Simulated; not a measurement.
Level of theory: DFT PBE, scalar-relativistic, plane waves, PAW. All cells share a 420 eV cutoff and Γ-centred k meshes spaced at most about 0.3 Å⁻¹ (about 0.25 or finer for metals, 2π included). No spin polarisation.

Each guess is relaxed in cell and atoms at zero pressure, on a coarse mesh first where it starts far from rest and then on a converged one. The steps can't lower the symmetry of the start, but it can rise. Energies are static (0 K, no zero-point motion).

Two unrelaxed guesses for Ge7I:

A.

```
Ge I
1.0
     0.00000    4.47635    4.47635
     4.47635    0.00000    4.47635
     4.47635    4.47635    0.00000
Ge I
7 1
Cartesian
  0.0000 2.2382 2.2382
  4.4764 2.2382 2.2382
  2.2382 0.0000 2.2382
  2.2382 4.4764 2.2382
  2.2382 2.2382 0.0000
  2.2382 2.2382 4.4764
  4.4764 4.4764 4.4764
  0.0000 0.0000 0.0000
```

B.

```
Ge I
1.0
     5.72445    0.00000    0.00000
     0.00000    5.72445    0.00000
     0.00000    0.00000    5.72445
Ge I
7 1
Direct
  0.17041 0.50000 0.50000
  0.82959 0.50000 0.50000
  0.50000 0.17041 0.50000
  0.50000 0.82959 0.50000
  0.50000 0.50000 0.17041
  0.50000 0.50000 0.82959
  0.50000 0.50000 0.50000
  0.00000 0.00000 0.00000
```

Task: Where do they end, and which end is lower?

Result: A ends lower, by 0.65 eV/atom. A: Fm-3m at 22.4 Å³/atom → Fm-3m at 21.7 Å³/atom; B: Pm-3m at 23.4 Å³/atom → Pm-3m at 54.4 Å³/atom. Counting Ge atoms around I (those within 1.25 times the shortest such distance or 1.15 times the sum of covalent radii; a plus sign parts nearer from farther groups; the shortest distance is added where it is long for a bond), the end of A has I 12 from 3.1 Å and the end of B has I 24+8 from 5.5 Å. The end of B holds Ge–Ge units of three or more atoms (shortest 2.44 Å); in the end of A the shortest Ge–Ge distance is 3.13 Å. End of A. Conventional cell: a = 8.849 Å. Ge on a site of symmetry mmm is surrounded by 10 Ge at 3.13 Å and 2 I at 3.13 Å; around Ge on a site of symmetry m-3m lie 12 Ge at 3.13 Å; I is surrounded by 12 Ge at 3.13 Å. End of B. Conventional cell: a = 7.577 Å. Ge on a site of symmetry 4mm is surrounded by 1 Ge at 2.44 Å, 1 Ge at 2.71 Å, 4 Ge at 3.44 Å, 1 Ge at 4.87 Å, 1 Ge at 5.14 Å and 4 I at 5.53 Å; Ge on a site of symmetry m-3m is surrounded by 6 Ge at 2.44 Å; I has 24 Ge at 5.53 Å (long contacts).

Ends held by symmetry can be saddle points. Neither end is the lowest form computed: that has space group R-3m (No. 166) and lies 265 meV/atom below the better end. Even the lowest of the cells shown lies +0.49 eV/atom against the elements. These runs have no spin–orbit coupling, which can matter for I.

Some candidate types were left out of the draw beforehand, so a known form may be missing.
